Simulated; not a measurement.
Geometry optimisation: input, command and trajectory.

```yaml
crystal:
  lattice:
    - [3.9675230709, 0.0, 0.0]
    - [-1.9837615355, 3.4359757695, 0.0]
    - [0.0, 0.0, 17.7567466111]
  atoms:
    - { symbol: Ba, position: [0.0, 0.0, 0.5] }
    - { symbol: Ba, position: [0.0, 0.0, 0.0] }
    - { symbol: Mn, position: [0.3333333333, 0.6666666667, 0.75], spin: 5.21 }
    - { symbol: Mn, position: [0.6666666667, 0.3333333333, 0.25], spin: 5.21 }
    - { symbol: Sb, position: [0.3333333333, 0.6666666667, 0.414] }
    - { symbol: Sb, position: [0.6666666667, 0.3333333333, 0.914] }
    - { symbol: Sb, position: [0.6666666667, 0.3333333333, 0.586] }
    - { symbol: Sb, position: [0.3333333333, 0.6666666667, 0.086] }
basis:
  ecutwfc: 420
kpoints:
  mp_grid: { grid: [6, 6, 1] }
hamiltonian:
  xc: pbe
scf:
  occupations: { method: gaussian, width: 0.1 }
  lower_state_search: "off"
output:
  forces: true
  stress: true
  eigenvalues: true
  populations: true
magnetization:
  spin_polarized: true
relax:
  adjacent_minimum: "off"
  f_tol: 0.04
  max_steps: 70
  cell: { stress_tol: 0.4 }
```

```bash
dft run input.yaml --threads 1 --pin off --max-ram 2560MiB --backend cpu --events-out ev --progress --plain --runs-dir out
```

All numbers below come from DFT PBE, scalar-relativistic, plane waves, PAW.

Of 13 frames 10 are shown, positions in Å and forces in eV/Å; the SCF threshold varies from step to step. Steps run on the plane waves of an earlier cell, with a Pulay correction in the pressure. The basis is chosen afresh for the last frame, the zero of the energies, and at times for earlier ones too; energy and pressure can step there, also at an unchanged geometry. Where two frames share a geometry here, they differ by under 2 meV/atom and 0.3 GPa.

```xyz
8
Lattice="3.9675 0.0000 0.0000 -1.9838 3.4360 0.0000 0.0000 0.0000 17.7567" Properties=species:S:1:pos:R:3:forces:R:3 pbc="T T T" step=1 free_energy_over_end_meV_per_atom=2229.64 pressure_GPa=20.48
Ba    0.0000    0.0000    8.8784    0.0000    0.0000    0.0000
Ba    0.0000    0.0000    0.0000    0.0000    0.0000    0.0000
Mn    0.0000    2.2907   13.3176    0.0000    0.0000    0.0000
Mn    1.9838    1.1453    4.4392    0.0000    0.0000    0.0000
Sb    0.0000    2.2907    7.3513    0.0000    0.0000   -5.9689
Sb    1.9838    1.1453   16.2297    0.0000    0.0000   -5.9689
Sb    1.9838    1.1453   10.4055    0.0000    0.0000    5.9689
Sb    0.0000    2.2907    1.5271    0.0000    0.0000    5.9689
8
Lattice="4.0884 0.0000 0.0000 -2.0442 3.5407 0.0000 0.0000 0.0000 18.0404" Properties=species:S:1:pos:R:3:forces:R:3 pbc="T T T" step=2 free_energy_over_end_meV_per_atom=1488.40 pressure_GPa=9.61
Ba    0.0000    0.0000    9.0202    0.0000    0.0000    0.0000
Ba    0.0000    0.0000    0.0000    0.0000    0.0000    0.0000
Mn    0.0000    2.3604   13.5303    0.0000    0.0000    0.0000
Mn    2.0442    1.1802    4.5101    0.0000    0.0000    0.0000
Sb    0.0000    2.3604    7.2698    0.0000    0.0000   -4.4159
Sb    2.0442    1.1802   16.2900    0.0000    0.0000   -4.4159
Sb    2.0442    1.1802   10.7706    0.0000    0.0000    4.4159
Sb    0.0000    2.3604    1.7504    0.0000    0.0000    4.4159
8
Lattice="4.1660 0.0000 0.0000 -2.0830 3.6079 0.0000 0.0000 0.0000 17.8681" Properties=species:S:1:pos:R:3:forces:R:3 pbc="T T T" step=4 free_energy_over_end_meV_per_atom=711.55 pressure_GPa=1.39
Ba    0.0000    0.0000    8.9341    0.0000    0.0000    0.0000
Ba    0.0000    0.0000    0.0000    0.0000    0.0000    0.0000
Mn    0.0000    2.4053   13.4011    0.0000    0.0000    0.0000
Mn    2.0830    1.2026    4.4670    0.0000    0.0000    0.0000
Sb    0.0000    2.4053    6.8082    0.0000    0.0000   -2.9116
Sb    2.0830    1.2026   15.7422    0.0000    0.0000   -2.9116
Sb    2.0830    1.2026   11.0600    0.0000    0.0000    2.9116
Sb    0.0000    2.4053    2.1259    0.0000    0.0000    2.9116
8
Lattice="4.1664 0.0000 0.0000 -2.0832 3.6082 0.0000 0.0000 0.0000 17.7048" Properties=species:S:1:pos:R:3:forces:R:3 pbc="T T T" step=5 free_energy_over_end_meV_per_atom=459.43 pressure_GPa=-0.70
Ba    0.0000    0.0000    8.8524    0.0000    0.0000    0.0000
Ba    0.0000    0.0000    0.0000    0.0000    0.0000    0.0000
Mn    0.0000    2.4055   13.2786    0.0000    0.0000    0.0000
Mn    2.0832    1.2027    4.4262    0.0000    0.0000    0.0000
Sb    0.0000    2.4055    6.5516    0.0000    0.0000   -2.1432
Sb    2.0832    1.2027   15.4040    0.0000    0.0000   -2.1432
Sb    2.0832    1.2027   11.1533    0.0000    0.0000    2.1432
Sb    0.0000    2.4055    2.3009    0.0000    0.0000    2.1432
8
Lattice="4.1537 0.0000 0.0000 -2.0769 3.5972 0.0000 0.0000 0.0000 17.3086" Properties=species:S:1:pos:R:3:forces:R:3 pbc="T T T" step=6 free_energy_over_end_meV_per_atom=257.79 pressure_GPa=-1.77
Ba    0.0000    0.0000    8.6543    0.0000    0.0000    0.0000
Ba    0.0000    0.0000    0.0000    0.0000    0.0000    0.0000
Mn    0.0000    2.3982   12.9814    0.0000    0.0000    0.0000
Mn    2.0769    1.1991    4.3271    0.0000    0.0000    0.0000
Sb    0.0000    2.3982    6.2121    0.0000    0.0000   -1.6052
Sb    2.0769    1.1991   14.8664    0.0000    0.0000   -1.6052
Sb    2.0769    1.1991   11.0964    0.0000    0.0000    1.6052
Sb    0.0000    2.3982    2.4421    0.0000    0.0000    1.6052
8
Lattice="4.1733 0.0000 0.0000 -2.0867 3.6142 0.0000 0.0000 0.0000 15.6539" Properties=species:S:1:pos:R:3:forces:R:3 pbc="T T T" step=8 free_energy_over_end_meV_per_atom=24.31 pressure_GPa=1.41
Ba    0.0000    0.0000    7.8269    0.0000    0.0000    0.0000
Ba    0.0000    0.0000    0.0000    0.0000    0.0000    0.0000
Mn    0.0000    2.4095   11.7404    0.0000    0.0000    0.0000
Mn    2.0867    1.2047    3.9135    0.0000    0.0000    0.0000
Sb    0.0000    2.4095    5.3043    0.0000    0.0000    0.7157
Sb    2.0867    1.2047   13.1313    0.0000    0.0000    0.7157
Sb    2.0867    1.2047   10.3495    0.0000    0.0000   -0.7157
Sb    0.0000    2.4095    2.5226    0.0000    0.0000   -0.7157
8
Lattice="4.2529 0.0000 0.0000 -2.1264 3.6831 0.0000 0.0000 0.0000 15.6186" Properties=species:S:1:pos:R:3:forces:R:3 pbc="T T T" step=9 free_energy_over_end_meV_per_atom=7.59 pressure_GPa=-0.15
Ba    0.0000    0.0000    7.8093    0.0000    0.0000    0.0000
Ba    0.0000    0.0000    0.0000    0.0000    0.0000    0.0000
Mn    0.0000    2.4554   11.7140    0.0000    0.0000    0.0000
Mn    2.1264    1.2277    3.9047    0.0000    0.0000    0.0000
Sb    0.0000    2.4554    5.3462    0.0000    0.0000    0.0016
Sb    2.1264    1.2277   13.1555    0.0000    0.0000    0.0016
Sb    2.1264    1.2277   10.2724    0.0000    0.0000   -0.0016
Sb    0.0000    2.4554    2.4631    0.0000    0.0000   -0.0016
8
Lattice="4.3467 0.0000 0.0000 -2.1733 3.7643 0.0000 0.0000 0.0000 15.2359" Properties=species:S:1:pos:R:3:forces:R:3 pbc="T T T" step=10 free_energy_over_end_meV_per_atom=1.83 pressure_GPa=-0.42
Ba    0.0000    0.0000    7.6179    0.0000    0.0000    0.0000
Ba    0.0000    0.0000    0.0000    0.0000    0.0000    0.0000
Mn    0.0000    2.5096   11.4269    0.0000    0.0000    0.0000
Mn    2.1733    1.2548    3.8090    0.0000    0.0000    0.0000
Sb    0.0000    2.5096    5.2287    0.0000    0.0000    0.1171
Sb    2.1733    1.2548   12.8466    0.0000    0.0000    0.1171
Sb    2.1733    1.2548   10.0072    0.0000    0.0000   -0.1171
Sb    0.0000    2.5096    2.3893    0.0000    0.0000   -0.1171
8
Lattice="4.3340 0.0000 0.0000 -2.1670 3.7533 0.0000 0.0000 0.0000 15.1321" Properties=species:S:1:pos:R:3:forces:R:3 pbc="T T T" step=12 free_energy_over_end_meV_per_atom=0.84 pressure_GPa=0.00
Ba    0.0000    0.0000    7.5660    0.0000    0.0000    0.0000
Ba    0.0000    0.0000    0.0000    0.0000    0.0000    0.0000
Mn    0.0000    2.5022   11.3491    0.0000    0.0000    0.0000
Mn    2.1670    1.2511    3.7830    0.0000    0.0000    0.0000
Sb    0.0000    2.5022    5.2063    0.0000    0.0000    0.0014
Sb    2.1670    1.2511   12.7723    0.0000    0.0000    0.0014
Sb    2.1670    1.2511    9.9258    0.0000    0.0000   -0.0014
Sb    0.0000    2.5022    2.3598    0.0000    0.0000   -0.0014
8
Lattice="4.3340 0.0000 0.0000 -2.1670 3.7533 0.0000 0.0000 0.0000 15.1321" Properties=species:S:1:pos:R:3:forces:R:3 pbc="T T T" step=13 free_energy_over_end_meV_per_atom=0.00 pressure_GPa=0.07
Ba    0.0000    0.0000    7.5660    0.0000    0.0000    0.0000
Ba    0.0000    0.0000    0.0000    0.0000    0.0000    0.0000
Mn    0.0000    2.5022   11.3491    0.0000    0.0000    0.0000
Mn    2.1670    1.2511    3.7830    0.0000    0.0000    0.0000
Sb    0.0000    2.5022    5.2063    0.0000    0.0000    0.0012
Sb    2.1670    1.2511   12.7723    0.0000    0.0000    0.0012
Sb    2.1670    1.2511    9.9258    0.0000    0.0000   -0.0012
Sb    0.0000    2.5022    2.3598    0.0000    0.0000   -0.0012
```

The start puts this composition into another compound's structure type, which needn't suit it. At the end the space group is P6_3/mmc (tolerance 0.05 Å).

The run took 4.8 min on 1 thread of Arm Neoverse V1 (shared host), peak memory 0.69 GiB.

The k mesh is coarse. Spin-orbit coupling is left out, which matters for the bands of heavy elements. Only parallel moments were tried here.